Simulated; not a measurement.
**A S vacancy in spinel MgIn2S4, 55 atoms, charge +2**

These are results of DFT, PBEsol, PAW, plane waves, not measurements.

Command:

```sh
dft run in.yaml --threads 8 --pin off --max-ram 118750MiB --runs-dir r --events-out ev --progress --plain --backend cuda --devices 0, --max-vram 170GiB
```

The input less its lattice and atoms:

```yaml
crystal:
  symmetry: { detect: false }
kpoints:
  mp_grid: { grid: [1, 1, 1], shift: [0.25, 0.25, 0.25] }
hamiltonian:
  xc: pbesol
total_charge: 2
scf:
  occupations: { method: fermi_dirac, width: 0.01 }
relax:
  f_tol: 0.03
  max_steps: 80
  escape_saddle: false
  adjacent_minimum: "off"
output:
  forces: true
  eigenvalues: true
  populations: true
  charged_corrections: { epsilon: 13 }
```

Start:

```xyz
55
Lattice="10.7585 0.0000 0.0000 0.0000 10.7585 0.0000 0.0000 0.0000 10.7585" Properties=species:S:1:pos:R:3 pbc="T T T"
Mg    9.4406    4.0444    3.9985
Mg    4.0336    9.4152    4.0454
Mg    4.0822    4.0360    9.4052
Mg    1.3682    1.3121    1.3470
Mg    9.4251    9.4102    9.3782
Mg    6.7167    6.7120    1.3916
Mg    6.7385    1.3598    6.7198
Mg    1.3632    6.7427    6.7515
In    5.3708    0.0117    0.0162
In    8.0917    2.6605   10.7559
In    8.0855    0.0476    2.7214
In   10.7493    5.3675   10.7498
In    2.7133    8.0506    0.0065
In   10.7426    0.0155    5.3860
In    5.4050    5.4112    5.3800
In    2.7133    2.6664    5.3671
In    2.6865    5.3723    2.6946
In    5.4122    2.6904    2.7039
In    8.0813    8.0519    5.3496
In    2.7003   10.7305    8.0683
In    8.0519    5.3936    8.1123
In   10.7515    8.0637    2.6922
In    0.0284    2.7031    8.0929
In    5.3826    8.0997    8.0423
S     5.4322    0.1170    2.5927
S     8.0032    2.5997    2.5917
S     5.4457    2.6181    0.1122
S     8.0291    0.0572    0.0761
S     0.1060    5.4531    2.6108
S     2.5686    8.0073    2.5996
S     0.0537    7.9736    0.0859
S     2.6199    5.4537    0.0615
S     0.0951    0.0781    7.9818
S     2.6390    2.6471    7.9825
S     0.0997    2.6048    5.4560
S     2.5909    0.0954    5.4586
S     2.7557    2.7674    2.7694
S     5.2654    2.7833    5.3064
S     2.7602    5.3172    5.3141
S     5.4390    5.4514    7.9812
S     7.9839    7.9963    7.9889
S     5.4484    8.0146    5.4550
S     7.9735    5.4254    5.4676
S     8.1287    8.1860    2.7586
S    10.6542   10.6786    2.7382
S    10.6643    8.1492    5.2914
S     8.1471   10.6821    5.3172
S     8.1369    2.7608    8.1472
S    10.6711    5.2790    8.1597
S    10.6592    2.7316   10.6719
S     8.1151    5.3476   10.6874
S     2.7850    8.1492    8.1526
S     5.2818   10.6777    8.1254
S     5.2896    8.1646   10.7028
S     2.7389   10.6888   10.6772
```

Steps:

| step | energy less the first (eV) | largest force component (eV/Å) |
| --- | --- | --- |
| start | 0.000 | 1.472 |
| 1 | -1.128 | 0.456 |
| 2 | -1.414 | 0.284 |
| 3 | -1.527 | 0.162 |
| 4 | -1.574 | 0.093 |
| 5 | -1.597 | 0.043 |
| 6 | -1.613 | 0.051 |
| 7 | -1.628 | 0.045 |
| 8 | -1.639 | 0.046 |
| 9 | -1.640 | 0.028 |
| 10 | -1.640 | 0.028 |

A structure on the way, about -1.41 eV from the start:

```
Mg In S
1.0
    10.75852    0.00000    0.00000
     0.00000   10.75852    0.00000
     0.00000    0.00000   10.75852
Mg In S
8 16 31
Direct
  0.87284 0.37300 0.37718
  0.37254 0.87194 0.37803
  0.37402 0.37252 0.87823
  0.12761 0.12542 0.12360
  0.87564 0.87558 0.87403
  0.64182 0.64190 0.10910
  0.62729 0.12703 0.62372
  0.12708 0.62707 0.62397
  0.49995 0.99999 0.99822
  0.75192 0.24623 0.99749
  0.75266 0.00179 0.25039
  0.99974 0.50039 0.99713
  0.24851 0.75073 0.99885
  0.99951 0.00116 0.50000
  0.49872 0.50020 0.52494
  0.24962 0.24872 0.50051
  0.22446 0.49956 0.25100
  0.49950 0.22540 0.25150
  0.75240 0.75017 0.50107
  0.24993 0.00041 0.74955
  0.75118 0.50078 0.75176
  0.99953 0.75293 0.24919
  0.00159 0.25099 0.75032
  0.50084 0.75415 0.74975
  0.50767 0.99600 0.24185
  0.73742 0.24666 0.24240
  0.50826 0.24621 0.01378
  0.74095 0.00617 0.00815
  0.99492 0.50809 0.24120
  0.24541 0.73752 0.24260
  0.00718 0.74120 0.00771
  0.24628 0.50755 0.01349
  0.00797 0.00854 0.74191
  0.24410 0.24383 0.74142
  0.00878 0.24377 0.50700
  0.24259 0.00811 0.50621
  0.26372 0.26411 0.25569
  0.49395 0.26413 0.48656
  0.26360 0.49455 0.48635
  0.50740 0.50931 0.75416
  0.74197 0.74221 0.74250
  0.50820 0.73763 0.50341
  0.73597 0.50720 0.50356
  0.75746 0.75906 0.25939
  0.99388 0.99454 0.25699
  0.99311 0.75766 0.49088
  0.75711 0.99301 0.49158
  0.75708 0.25948 0.75682
  0.99341 0.49347 0.75573
  0.99311 0.25917 0.99308
  0.75722 0.49017 0.99316
  0.25926 0.75720 0.75695
  0.49270 0.99530 0.75625
  0.49077 0.75798 0.99247
  0.25873 0.99288 0.99246
```

End:

```xyz
55
Lattice="10.7585 0.0000 0.0000 0.0000 10.7585 0.0000 0.0000 0.0000 10.7585" Properties=species:S:1:pos:R:3 pbc="T T T"
Mg    9.3134    4.0002    4.0768
Mg    3.9985    9.3148    4.0752
Mg    3.9964    3.9993    9.5200
Mg    1.3663    1.3674    1.3400
Mg    9.5223    9.5255    9.3158
Mg    7.6301    7.6337    0.4355
Mg    6.7344    1.3640    6.7038
Mg    1.3639    6.7376    6.7028
In    5.3451   10.7037   10.7197
In    8.0721    2.6112   10.7558
In    8.1039   10.7012    2.7195
In   10.7021    5.3477   10.7196
In    2.6078    8.0756   10.7570
In    0.0201    0.0222    5.3485
In    5.3542    5.3552    5.7275
In    2.6891    2.6920    5.3812
In    2.3457    5.3622    2.7152
In    5.3605    2.3470    2.7152
In    8.0704    8.0745    5.4609
In    2.7162    0.0222    8.0487
In    8.1079    5.3514    8.1293
In   10.6976    8.1044    2.7202
In    0.0192    2.7183    8.0499
In    5.3473    8.1085    8.1299
S     5.4556   10.6367    2.6010
S     7.9255    2.5646    2.6111
S     5.4671    2.5630    0.1450
S     7.9741   10.7013    0.0852
S    10.6353    5.4562    2.6013
S     2.5614    7.9265    2.6113
S    10.6976    7.9765    0.0840
S     2.5611    5.4704    0.1461
S     0.1364    0.1390    7.9302
S     2.6375    2.6409    7.9838
S     0.0895    2.6384    5.4304
S     2.6369    0.0917    5.4289
S     2.8439    2.8457    2.7433
S     5.3217    2.8377    5.2366
S     2.8367    5.3236    5.2360
S     5.4633    5.4642    8.1954
S     7.9842    7.9860    8.1418
S     5.4638    7.9219    5.5059
S     7.9200    5.4669    5.5054
S     8.1323    8.1355    2.7887
S    10.7063   10.7078    2.7636
S    10.6593    8.1588    5.3263
S     8.1570   10.6624    5.3258
S     8.1515    2.7462    8.1643
S    10.7103    5.3062    8.1189
S    10.6611    2.7450   10.6772
S     8.1337    5.2818   10.6997
S     2.7431    8.1553    8.1657
S     5.3025   10.7105    8.1196
S     5.2777    8.1359   10.7000
S     2.7433   10.6633   10.6747
```

Self-consistency was reached.

Time: 5.8 s of wall time on one NVIDIA GB200 with 8 processor threads, on a host shared with other runs; peak host memory 1.9 GiB.

Q: How much energy did the relaxation gain, and which atom moved most?

A: 1.64 eV in 10 steps, from a start with small random displacements; atom 6 (Mg) moved 1.61 Å, the median atom 0.08 Å (drift of the whole cell removed).
